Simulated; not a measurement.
Unnamed-code input

```yaml
crystal:
  lattice:
    - [3.2774038092, 0.0, 0.0]
    - [0.0, 3.2774038092, 0.0]
    - [0.0, 0.0, 3.2774038092]
  atoms:
    - { symbol: Bi, position: [0.0, 0.0, 0.0] }
hamiltonian:
  xc: hse06
  pseudopotentials:
    kind: paw
    paw:
      Bi: "pseudopotentials/Bi.paw"
basis:
  ecutwfc: 420
  fft_grid_basis: typed
kpoints:
  mp_grid: { grid: [5, 5, 5], shift: [0, 0, 0] }
magnetization:
  spin_polarized: false
scf:
  occupations: { method: fermi_dirac, width: 0.1 }
```

Terminal output

```
Engine: dft, aarch64-unknown-linux-gnu
Pseudopotentials: kind: paw
Pseudopotential: Bi, paw, valence charge 15, recommended cutoff 420 eV (normal) 
Functional definition: HSE06
  parameter a = 0.25
  parameter omega = 0.11/bohr
  exchange = pbe_x - a*pbe_x_sr(omega) + a*exact_x_sr(omega)
  correlation = pbe_c
Crystal: 1 atoms, lattice volume = 35.204 Å³
Basis set: ecut = 420 eV, 691 PW (Γ)
Bands: 12, of which v1, the nominal top of the filled ones, is band 8 counted from 1 (7 counted from 0)
Symmetry: 48 space group operations
Space group: Pm-3m (ITA 221), of the structure as read, at distance tolerance 3.3e-5 Å
k-points: 10 of 125
Non-local potential: Bi, projectors of the file, l = 0: 2, l = 1: 2, l = 2: 2, l = 3: 2
PAW form: soft (Blöchl's): semilocal exchange-correlation on the pseudo side does not see the compensation charge
PAW frozen core: Bi, regenerated for the run's functional, and the local potential with it (the file was generated under x = pbe(κ = 0.804, μ = 0.2195149727645171), c = pbe(β = 0.06672455060314922))
PAW one-centre angular grid: Bi, 590 points (default); XC on 64 Gauss nodes
Initial density: superposition of atomic densities (neutral atoms: chi_scale 0, normalization atom), corrected by the library's trained network
Initial wavefunctions: pseudopotential atomic-orbital guess
Functional: x = pbe(κ = 0.804, μ = 0.2195149727645171), c = pbe(β = 0.06672455060314922), warm-up for x = pbe(κ = 0.804, μ = 0.2195149727645171) + 0.25 (exact − pbe) at short range (hse, ω = 0.20786987370883472 Å⁻¹), c = pbe(β = 0.06672455060314922); HSE06 as pw.x's `hse` composes it (authors' and Libxc's form: `xc: wpbeh`)
SCF iter   1: F=—  HF=-12396.425486 eV  |F-HF|=—  |Δ(HF+E_count)|=         —  Δρ=1.79e-3  dr2=1.72e-3  ethr=1.77e-3  ⟨swp⟩=11.1  Hψ=641  notcnv=0
SCF iter   2: F=—  HF=-12396.426254 eV  |F-HF|=—  |Δ(HF+E_count)|=   7.68e-4  Δρ=9.11e-4  dr2=4.00e-4  ethr=1.14e-5  ⟨swp⟩=3.1  Hψ=284  notcnv=0
iter 3 solved again at ethr=6.04e-8 eV; its pass at ethr=2.67e-6 eV (dr2=9.05e-6 eV) is discarded
SCF iter   3: F=—  HF=-12396.426388 eV  |F-HF|=—  |Δ(HF+E_count)|=   1.34e-4  Δρ=1.76e-4  dr2=7.36e-6  ethr=6.04e-8  ⟨swp⟩=3.5  Hψ=479  notcnv=0
eigensolver tolerance schedule: the retry pair's looser diagonalisation over-reported the residual by 0.23 of it (diagonalisation noise at 0.24 of the residual, at the tolerance the schedule requests for it); recorded, not acted on — ethr = c·dr2/N_el stays at c = 1.0e-1
SCF iter   4: F=—  HF=-12396.426387 eV  |F-HF|=—  |Δ(HF+E_count)|=   1.28e-6  Δρ=3.64e-5  dr2=2.52e-7  ethr=4.91e-8  ⟨swp⟩=3.0  Hψ=270  notcnv=0
SCF iter   5: F=—  HF=-12396.426387 eV  |F-HF|=—  |Δ(HF+E_count)|=   1.77e-7  Δρ=4.19e-6  dr2=6.70e-9  ethr=1.68e-9  ⟨swp⟩=3.0  Hψ=222  notcnv=0
SCF iter   6: F=-12396.426387 eV  HF=-12396.426387 eV  |F-HF|=3.64e-11  |Δ(HF+E_count)|=  8.99e-10  Δρ=6.31e-7  dr2=5.48e-11  ethr=4.47e-11  ⟨swp⟩=3.6  Hψ=238  notcnv=0
SCF 1 converged in 6 iterations: F = -12396.426387 eV  dr2 = 5.48e-11
Initial density: handed on by an earlier stage of this run
Initial wavefunctions: those handed on with the density
Functional: x = pbe(κ = 0.804, μ = 0.2195149727645171) + 0.25 (exact − pbe) at short range (hse, ω = 0.20786987370883472 Å⁻¹), c = pbe(β = 0.06672455060314922); HSE06 as pw.x's `hse` composes it (authors' and Libxc's form: `xc: wpbeh`)
Exchange kernel: α = 0.2500, screened, ω = 0.2079 Å⁻¹, Wigner–Seitz truncation, v(0) = 1036.8402 eV·Å³, q-mesh 5×5×5, nearest image of the exchange supercell L = 16.39 Å, pair-density grid 15×15×15, without the augmentation charges, whose exchange is taken in its separable form by FFT convolution over the k-point mesh (sized by the pseudopotential files, 24×24×24 at the most), smooth part of the exact exchange by density-matrix convolution
Frozen-core exchange: fock
iter 1 solved again at ethr=1.97e-5 eV; its pass at ethr=1.00e-1 eV (dr2=2.95e-3 eV) is discarded
SCF iter   1: F=—  HF=-12400.127219 eV  |F-HF|=—  |Δ(HF+E_count)|=         —  Δρ=4.16e-3  dr2=3.33e-3  ethr=1.97e-5  ⟨swp⟩=4.4  Hψ=653  notcnv=0
SCF iter   2: F=—  HF=-12400.126437 eV  |F-HF|=—  |Δ(HF+E_count)|=   7.81e-4  Δρ=1.45e-3  dr2=5.15e-4  ethr=1.97e-5  ⟨swp⟩=2.5  Hψ=202  notcnv=0
SCF iter   3: F=—  HF=-12400.128121 eV  |F-HF|=—  |Δ(HF+E_count)|=   1.68e-3  Δρ=6.71e-4  dr2=7.75e-5  ethr=2.61e-6  ⟨swp⟩=4.0  Hψ=283  notcnv=0
SCF iter   4: F=—  HF=-12400.128116 eV  |F-HF|=—  |Δ(HF+E_count)|=   5.18e-6  Δρ=9.71e-5  dr2=3.34e-6  ethr=4.87e-7  ⟨swp⟩=2.9  Hψ=206  notcnv=0
SCF iter   5: F=-12400.128134 eV  HF=-12400.128134 eV  |F-HF|=4.95e-8  |Δ(HF+E_count)|=   1.81e-5  Δρ=4.41e-5  dr2=4.19e-7  ethr=9.77e-9  ⟨swp⟩=4.0  Hψ=394  notcnv=0
SCF 2 stopped early in 5 iterations: F = -12400.128134 eV  dr2 = 4.19e-7
hybrid outer 1: dexx = +1.906e-3 eV, tail = 7.44e-6 eV
Exchange kernel: α = 0.2500, screened, ω = 0.2079 Å⁻¹, Wigner–Seitz truncation, v(0) = 1036.8402 eV·Å³, q-mesh 5×5×5, nearest image of the exchange supercell L = 16.39 Å, pair-density grid 15×15×15, without the augmentation charges, whose exchange is taken in its separable form by FFT convolution over the k-point mesh (sized by the pseudopotential files, 24×24×24 at the most), smooth part of the exact exchange by density-matrix convolution
Frozen-core exchange: fock
SCF iter   1: F=—  HF=-12400.128074 eV  |F-HF|=—  |Δ(HF+E_count)|=         —  Δρ=1.71e-5  dr2=9.38e-8  ethr=2.48e-7  ⟨swp⟩=4.0  Hψ=283  notcnv=0
SCF iter   2: F=-12400.128075 eV  HF=-12400.128075 eV  |F-HF|=3.80e-9  |Δ(HF+E_count)|=   2.08e-7  Δρ=1.28e-5  dr2=4.14e-8  ethr=5.52e-10  ⟨swp⟩=4.1  Hψ=313  notcnv=0
SCF 3 converged in 2 iterations: F = -12400.128075 eV  dr2 = 4.14e-8
hybrid outer 2: dexx = +6.501e-8 eV, tail = 8.64e-8 eV, Δε = 1.64e-3 eV (about 2.41e-4 eV left of the loop's levels)
hybrid SCF converged: 2 outer / 7 inner (+6 warm-up), last move |dexx| = 6.50e-8 eV, tail = 8.64e-8 eV
Stability not checked: this state was not tested for a lower state beside it, because the functional holds exact exchange (a hybrid, or Hartree-Fock), whose exchange loop this test does not read (fock_operator; see scf.lower_state_search)
Free energy (F): -12400.128075 eV
Frozen-core exchange: fock
Harris-Foulkes:  -12400.128075 eV  (|F-HF|=3.80e-9)
Internal energy: -12400.107882 eV  (E = F + TS)
E sigma→0 (E₀):  -12400.117978 eV
Entropy (-TS):   -0.020192 eV (-20.192 meV/atom)
Fermi energy:    9.841088 eV
--- Per-component energies (eV) ---
  E_band       = -135.859007
  E_kinetic    = 300.433231
  E_local      = -1541.430205  (includes V_loc(G=0)·N_el)
  E_nonlocal   = 561.102538
  E_hartree    = 500.536795
  E_xc         = -120.996996
  E_vxc        = -114.530414  (∫ρ·V_xc dr)
  E_exx        = -34.765011  (= α·E_x^exact, valence–valence)
  E_paw        = -10662.715560  (= ΣΔE_a)
  E_vpaw       = -272.979796  (= ΣTr[D̂ρ^β])
  E_aug_tail   = -0.000432  (compensation charges beyond the density's cutoff)
  E_ewald      = -1402.423693
  E_core_change = 0.151452  (= ΣΔE_core)
  E_smearing   = -0.020192  (= −TS)
  E_closure    = 0.000000  (closes the sum)
  Σ components = -12400.128075   (vs F -12400.128075, Δ=0.00e0)
--- Band table (eV; the first three rows and the last of 10) ---
  k-point 0: bands = ["-15.5519", "-15.5519", "-15.2247", "-15.2247", "-15.2247", "-4.7892", "13.0059", "13.0059", "13.0059", "16.2034"]
  k-point 1: bands = ["-15.5472", "-15.4605", "-15.2537", "-15.2537", "-15.2222", "-4.2580", "8.7675", "13.5833", "13.5833", "17.2086"]
  k-point 2: bands = ["-15.5396", "-15.3123", "-15.3003", "-15.3003", "-15.2182", "-3.0182", "4.7117", "14.7800", "14.7800", "18.7404"]
  k-point 9: bands = ["-15.3841", "-15.3825", "-15.3825", "-15.1551", "-15.1551", "0.5089", "8.1632", "8.1632", "8.3059", "15.0340"]
  guard bands above this table: 2 of the run's 12 bands. The solve was not asked for them (output.publish_guard_bands: true or output.eigenvalues: true publishes all)
```

Command:

```sh
dft run input.yaml --threads 4 --pin off --max-ram 8192MiB --backend cpu --events-out ev --progress --plain --runs-dir out
```

On 4 threads of Arm Neoverse V1 (shared host) this took about 3.5 s of wall time and 9.4 s of CPU time, with 0.68 GiB at the peak.
